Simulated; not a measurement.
Theory: DFT PBE, scalar-relativistic, plane waves, PAW. All cells share a 420 eV cutoff and Γ-centred k meshes spaced at most about 0.3 Å⁻¹ (about 0.25 or finer for metals, 2π included). No spin polarisation.

These are static total energies at zero pressure.

Two relaxed structures of CdSe:

A.

```cif
data_structure
_symmetry_space_group_name_H-M 'P6_3mc'
_symmetry_Int_Tables_number 186
_cell_length_a 4.3834
_cell_length_b 4.3834
_cell_length_c 7.1535
_cell_angle_alpha 90.000
_cell_angle_beta 90.000
_cell_angle_gamma 120.000
_cell_volume 119.03
loop_
_atom_site_label
_atom_site_type_symbol
_atom_site_symmetry_multiplicity
_atom_site_Wyckoff_symbol
_atom_site_fract_x
_atom_site_fract_y
_atom_site_fract_z
_atom_site_occupancy
Cd1 Cd 2 b 0.33333 0.66667 0.00458 1
Se1 Se 2 b 0.33333 0.66667 0.38042 1
```

B.

```cif
data_structure
_symmetry_space_group_name_H-M 'P6_422'
_symmetry_Int_Tables_number 181
_cell_length_a 4.2891
_cell_length_b 4.2891
_cell_length_c 9.9384
_cell_angle_alpha 90.000
_cell_angle_beta 90.000
_cell_angle_gamma 120.000
_cell_volume 158.34
loop_
_atom_site_label
_atom_site_type_symbol
_atom_site_symmetry_multiplicity
_atom_site_Wyckoff_symbol
_atom_site_fract_x
_atom_site_fract_y
_atom_site_fract_z
_atom_site_occupancy
Cd1 Cd 3 c 0.00000 0.50000 0.33333 1
Se1 Se 3 d 0.50000 0.50000 0.16667 1
```

**Question.** Which would you expect to be lower, and how large is the difference?

**Answer.** A is lower, by 107 meV/atom. A has the wurtzite type, space group P6_3mc (No. 186), 29.8 Å³/atom and a gap of 0.54 eV on its mesh; B has space group P6_422 (No. 181), 26.4 Å³/atom and no gap. Counting Se atoms around Cd (those within 1.25 times the shortest such distance or 1.15 times the sum of covalent radii), A and B both have Cd 4. The lower one is the more open, so pressure narrows the difference. Origin: A, reached from a cell as deposited in COD, among other starts; B, invented.

Kohn–Sham gaps at this level usually fall short of measured ones. The zero gap of P6_422 may come from the functional, which often closes small gaps. Cells relaxed within their symmetry can be saddle points.

Wurtzite lies well below the invented P6_422 structure, in keeping with its being the familiar ambient form of CdSe. The number of bonds cannot explain the gap in energy, since Cd has four Se neighbours in both, and the coordinates give Cd–Se distances only slightly longer in B. What differs is the bond angles: nearly ideal tetrahedral in A, but strongly distorted in B, where the two pairs of Se around each Cd are twisted away from the perpendicular arrangement. This probably costs B energy through poorer overlap of the directional sp³-type bonds and greater repulsion between like ions, which sit closer together. The same distortion packs the network more densely without raising the coordination, and it may also broaden the Se p and Cd s bands enough to bring them together.

The smaller volume of B does not make it the expected high-pressure phase: CdSe is known to transform under compression to six-coordinate rock salt, which is not among the structures compared.
